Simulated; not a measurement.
**MoS2: a single-point run**

Aim: a sound single-point run of MoS2. The structure is shown as the input types it. The cell is built on a prototype (fluorite) and needn't be the phase found in nature.

Program: an electronic-structure code. Level of theory: density functional or hybrid calculation with the settings of its input, plane waves (as first typed). These are calculated values, not measurements.

6 further runs of the same task are left out: 2 for a known fault of the program, 4 that didn't finish.

### Step 1. The structure to begin with

The structure is cubic, space group Fm-3m (No. 225). The conventional cell has a = 5.865 Å, b = 5.865 Å, c = 5.865 Å, α = 90.00°, β = 90.00°, γ = 90.00°. Mo (site symmetry m-3m) has 8 S at 2.54 Å as nearest neighbours. S (site symmetry -43m) has 4 Mo at 2.54 Å as nearest neighbours.

Coordinates:

```cif
data_structure
_symmetry_space_group_name_H-M 'P 1'
_symmetry_Int_Tables_number 1
_cell_length_a 4.1470
_cell_length_b 4.1470
_cell_length_c 4.1470
_cell_angle_alpha 60.000
_cell_angle_beta 60.000
_cell_angle_gamma 60.000
_cell_volume 50.43
loop_
_atom_site_label
_atom_site_type_symbol
_atom_site_fract_x
_atom_site_fract_y
_atom_site_fract_z
_atom_site_occupancy
Mo1 Mo 0.00000 0.00000 0.00000 1
S1 S 0.25000 0.25000 0.25000 1
S2 S 0.75000 0.75000 0.75000 1
```

### Step 2. The calculation

The input, input.yaml:

```yaml
crystal:
  lattice:
    - [0.0, 2.9323968606, 2.9323968606]
    - [2.9323968606, 0.0, 2.9323968606]
    - [2.9323968606, 2.9323968606, 0.0]
  atoms:
    - { symbol: Mo, position: [0.0, 0.0, 0.0] }
    - { symbol: S, position: [0.25, 0.25, 0.25] }
    - { symbol: S, position: [0.75, 0.75, 0.75] }
kpoints:
  mp_grid: { grid: [6, 6, 6] }
hamiltonian:
  xc: b3pw
scf:
  occupations: { method: fermi_dirac, width: 0.02 }
  n_extra_bands: 4
output:
  forces: true
  stress: true
  eigenvalues: true
```

Launch:

```
> dft run input.yaml --threads 4 --pin off --max-ram 3686MiB --backend cpu --events-out ev --progress --plain --runs-dir out
```

The program printed:

```text
Error: YAML parse error: error: line 13 column 7: hamiltonian.xc: unknown variant `b3pw`, expected one of `lda`, `lda-pw`, `pw92`, `pbe`, `pbesol`, `rpbe`, `revpbe`, `blyp`, `pbe0`, `revpbe0`, `b3lyp`, `b3lyp5`, `hse06`, `wpbeh`, `hiss`, `lc_wpbe`, `cam_b3lyp`, `hf`, `r2scan`, `r2scanh`, `r2scan0`, `r2scan50`
  --> <input>:13:7
   |
11 |   mp_grid: { grid: [6, 6, 6] }
12 | hamiltonian:
13 |   xc: b3pw
   |       ^ hamiltonian.xc: unknown variant `b3pw`, expected one of `lda`, `lda-pw`, `pw92`, `pbe`, `pbesol`, `rpbe`, `revpbe`, `blyp`, `pbe0`, `revpbe0`, `b3lyp`, `b3lyp5`, `hse06`, `wpbeh`, `hiss`, `lc_wpbe`, `cam_b3lyp`, `hf`, `r2scan`, `r2scanh`, `r2scan0`, `r2scan50`
14 | scf:
15 |   occupations: { method: fermi_dirac, width: 0.02 }
   |
```

Wall time 0.01 s (4 threads of Arm Neoverse V1, shared host); peak memory 0.05 GiB.

### Step 3. Diagnosis

Nothing was computed: the input was turned down at the start. Its message: «line 13 column 7: hamiltonian.xc: unknown variant `b3pw`, expected one of `lda`, `lda-pw`, `pw92`, `pbe`, `pbesol`, `rpbe`, `revpbe`, `blyp`, ...»

The suspect setting: hamiltonian.xc is b3pw. The functional or method isn't one that the program knows by that name.

The cure: set hamiltonian.xc to pbesol. Any name on the list would pass the check; a listed functional of a like name need not be the same functional.

### Step 4. Second try

Level of this run: DFT, PBEsol, plane waves, PAW.

input.yaml, as its differences from that of step 2:

```diff
@@ -12,3 +12,3 @@
 hamiltonian:
-  xc: b3pw
+  xc: pbesol
 scf:
```

Launch:

```
> dft run input.yaml --threads 4 --pin off --max-ram 3686MiB --backend cpu --events-out ev --progress --plain --runs-dir out
```

From the output:

```text
[...]
Basis set: ecut = 420 eV, 965 PW (Γ), exchange–correlation on 60×60×60 points (8 copies of the dense FFT grid, shifted against one another)
[...]
k-points: 16 of 216
[...]
SCF iter   1: F=—  HF=-6668.012961 eV  |F-HF|=—  |Δ(HF+E_count)|=         —  Δρ=9.23e-3  dr2=3.97e-2  ethr=1.77e-3  ⟨swp⟩=5.9  Hψ=1509  notcnv=0
preconditioner: auto → LDOS  [metal: Δε(μ)=0.009 eV  Ē_g=7.709 eV  σ=0.020 eV  W_gap=0.11  n_scr=14 (ndim 8)  ℏωp=22.2 eV  f_vac=0.026  D(μ)=7.35/eV (n_scr^D=112)  β→1.0]
SCF iter   2: F=—  HF=-6668.010748 eV  |F-HF|=—  |Δ(HF+E_count)|=   2.21e-3  Δρ=2.91e-3  dr2=2.23e-3  ethr=1.53e-4  ⟨swp⟩=2.2  Hψ=575  notcnv=0
[...]
SCF iter   6: F=—  HF=-6668.011017 eV  |F-HF|=—  |Δ(HF+E_count)|=   2.18e-6  Δρ=2.18e-5  dr2=1.40e-7  ethr=7.39e-8  ⟨swp⟩=2.1  Hψ=309  notcnv=0
SCF iter   7: F=-6668.011017 eV  HF=-6668.011017 eV  |F-HF|=1.06e-8  |Δ(HF+E_count)|=   7.52e-8  Δρ=5.96e-6  dr2=2.08e-8  ethr=3.85e-10  ⟨swp⟩=5.4  Hψ=1217  notcnv=0
[...]
SCF converged after 7 iterations
Free energy (F): -6668.011017 eV
[...]
E sigma→0 (E₀):  -6668.006524 eV
[...]
Fermi energy:    11.866244 eV
[...]
  P = ⅓ Tr σ = -4.6272 GPa (-46.272 kbar)
[...]
```

It took 0.58 s on 4 threads of Arm Neoverse V1, shared host; peak memory 0.3 GiB.

### Step 5. What came out

```
                           quantity                         value
                          first try                       refused
                              cause  unknown functional or method
                         second try       converged, 7 SCF cycles
energy (zero set by the potentials)                 -6668.0110 eV
                           pressure                     -4.63 GPa
                    gap on the mesh     none (metal on this mesh)
                      largest force                    0.000 eV/Å
```

The second try converges in 7 SCF cycles. The reference leaves spin out although Mo can carry a moment, so its state need not be the lowest.
